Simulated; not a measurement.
## K2Bi2F11 single point

Input file of the program:

```yaml
crystal:
  lattice:
    - [5.466713, 0.031403, 0.114224]
    - [0.031403, 5.347844, -0.012783]
    - [0.219177, -0.024528, 9.988676]
  atoms:
    - { symbol: Bi, position: [0.011001, 0.008877, 0.233157] }
    - { symbol: Bi, position: [0.012566, 0.991368, 0.75077] }
    - { symbol: K, position: [0.486795, 0.487509, 0.009795] }
    - { symbol: K, position: [0.505464, 0.489834, 0.510333] }
    - { symbol: F, position: [0.296607, 0.726143, 0.253709] }
    - { symbol: F, position: [0.722455, 0.70049, 0.747884] }
    - { symbol: F, position: [0.708191, 0.300072, 0.244159] }
    - { symbol: F, position: [0.294637, 0.301531, 0.743917] }
    - { symbol: F, position: [0.280576, 0.108828, 0.107977] }
    - { symbol: F, position: [0.149193, 0.705024, 0.890989] }
    - { symbol: F, position: [0.86593, 0.286174, 0.896607] }
    - { symbol: F, position: [0.707911, 0.131924, 0.614134] }
    - { symbol: F, position: [0.883727, 0.724258, 0.391848] }
    - { symbol: F, position: [0.299452, 0.873313, 0.608565] }
    - { symbol: F, position: [0.12637, 0.302392, 0.385813] }
kpoints:
  mp_grid: { grid: [4, 4, 2], shift: [0.5, 0.5, 0.0] }
magnetization:
  spin_polarized: false
scf:
  occupations: { method: fermi_dirac }
  lower_state_search: "off"
  max_iter: 200
hamiltonian:
  pseudopotentials: { kind: paw }
  xc:
    exchange: { pbe: { weight: 1.0, kappa: 0.712, mu: 0.1616 } }
    correlation: { pbe: { weight: 1.0, beta: 0.0826 } }
basis:
  ecutwfc: 420
  fft_grid_basis: typed
output:
  forces: true
  stress: true
  eigenvalues: true
  bader: true
  populations: true
  elf: true
  write_potential: true
  volumetric_format: npy
  dos:
    e_range: [-12, 8]
    de: 0.05
    projected: { site_lists: { Bi: [Bi], F: [F], K: [K] } }
checkpoint:
  read: saved_state
```

The saved state is an earlier solution for the same cell, perhaps on another mesh. 

Output (shortened):

```
Free energy (F): -36422.3677 eV
Harris-Foulkes:  -36422.3677 eV  (|F-HF|=1.53e-8)
Internal energy: -36422.1150 eV  (E = F + TS)
E sigma→0 (E₀):  -36422.2413 eV
Entropy (-TS):   -0.2528 eV (-16.850 meV/atom)
Fermi energy:    0.6733 eV
--- Per-component energies (eV) ---
  E_band       = -1152.5544
  E_kinetic    = 3350.3524
  E_local      = -12520.9929  (includes V_loc(G=0)·N_el)
  E_nonlocal   = 1969.9783
  E_hartree    = 4553.6132
  E_xc         = -1412.3022
  E_vxc        = -1705.3663  (∫ρ·V_xc dr)
  E_paw        = -24784.2908  (= ΣΔE_a)
  E_vpaw       = -1353.7747  (= ΣTr[D̂ρ^β])
  E_aug_tail   = 0.0216  (compensation charges beyond the density's cutoff)
  E_ewald      = -7579.1154
  E_core_change = 0.6209  (= ΣΔE_core)
  E_smearing   = -0.2528  (= −TS)
--- Forces (eV/Å), atoms counted from 1 ---
  atom   1  Bi    -0.7128     0.0908     4.3540
  atom   2  Bi    -0.4011     0.4304    -0.7142
  atom   3  K      0.0939     0.1586    -0.0842
  atom   4  K      0.0032     0.0525    -0.3399
  atom   5  F     -0.4017     0.5120    -0.3225
  atom   6  F      1.3407     1.2027     0.2868
  atom   7  F      0.6500    -0.8477    -0.5543
  atom   8  F     -1.3350    -1.3502     0.2479
  atom   9  F      0.8837     0.7858    -1.4384
  atom  10  F     -0.6886     1.9317    -0.7472
  atom  11  F      0.4891    -1.9357    -0.6630
  atom  12  F      2.1845    -0.6349     1.1891
  atom  13  F     -0.0082     1.1897    -0.8470
  atom  14  F     -1.7207     0.3298     0.9049
  atom  15  F     -0.3770    -1.9155    -1.2720
--- Stress (GPa, compression-positive) ---
       -4.4958       0.5081      -1.4247
        0.5081      -6.0639      -1.1070
       -1.4247      -1.1070      -4.3137
  P = ⅓ Tr σ = -4.9578 GPa (-49.578 kbar)
--- Löwdin populations: 15 sites ---
  site symbol       q [e]
     0     Bi     13.1068
     1     Bi     12.9647
     2      K      8.1686
     3      K      8.1697
     4      F      7.4929
     5      F      7.4512
     6      F      7.4821
     7      F      7.4518
     8      F      7.4950
     9      F      7.4917
    10      F      7.4938
    11      F      7.4489
    12      F      7.4375
    13      F      7.4451
    14      F      7.4672
  spilling = 0.0035 (of n_electrons = 125.0000)
--- Bader charges: 15 sites ---
  site symbol  charge [e]  shift [e]
     0     Bi      2.2419     0.0014
     1     Bi      2.4279     0.0012
     2      K      0.9093     0.0000
     3      K      0.9120     0.0000
     4      F     -0.6208     0.0001
     5      F     -0.5683     0.0002
     6      F     -0.6019     0.0003
     7      F     -0.5620     0.0003
     8      F     -0.6516     0.0022
     9      F     -0.6158     0.0002
    10      F     -0.6140     0.0003
    11      F     -0.5522     0.0004
    12      F     -0.5460     0.0003
    13      F     -0.5688     0.0002
    14      F     -0.5896     0.0003
```

Total energies depend on the potentials used, so only differences within one code and one set of settings carry meaning.

Origin: a cell with a point defect, so it need not be a known compound. Caveats: many states at the Fermi level without spin polarisation, so a magnetic state may lie lower; the k mesh is coarse if the cell is a metal; atoms or cell far from equilibrium; forces of this functional can be a tenth off on these datasets.

The run behind this (15 atoms in its input) needed 2.8 min of wall time on one thread (processor not recorded). The program was a development build.
